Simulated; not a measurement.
**Lattice vibrations of Zn$_{3}$CoN$_{3}$ at Γ**

All numbers below come from DFT PBE, scalar-relativistic, plane waves, PAW. Settings: 420 eV plane-wave cutoff, Γ-centred 10×10×4 mesh, Gaussian smearing of 0.10 eV. Collinear spin, site moments 0.0, 0.0, 0.0, 1.8, 0.1, 0.1, 0.1 μB. Phonons by linear response, acoustic sum rule imposed.

The cell, relaxed at this level:
```
Zn Co N
1.0
     2.98283    0.00000    0.00000
     0.00000    2.98283    0.00000
     0.00000    0.00000    8.66787
Zn Co N
3 1 3
Direct
  0.00000 0.00000 0.00000
  0.50000 0.50000 0.25178
  0.50000 0.50000 0.74822
  0.00000 0.00000 0.50000
  0.50000 0.50000 0.00000
  0.00000 0.00000 0.29206
  0.00000 0.00000 0.70794
```

The structure comes from a generated guess, relaxed at this level; another structure or a mixture of phases may lie lower. In a metal, frequencies depend on the k mesh and the smearing, soft modes most.

Question: Is this structure stable against zone-centre distortions?

Answer: Yes, at Γ: no optical mode is imaginary. Strains and other wave vectors aren't tested by this run.

Question: List the optical modes at Γ (i marks imaginary ones).

Answer:
```
frequency (cm⁻¹)  degeneracy
              62           2
              75           1
              87           2
             116           2
             148           1
             170           1
             324           2
             340           1
             341           2
             421           2
             601           1
             626           1
```

Cost: the PBE phonon run behind this needed 5.2 min of wall time on 3 threads of Arm Neoverse V2, with a peak memory of 2.2 GiB. Command: `dft run input.yaml --threads 3 --pin off --max-ram 7680MiB --backend cpu --events-out ev --progress --plain --runs-dir out`. The host was shared, and the program was a development build.
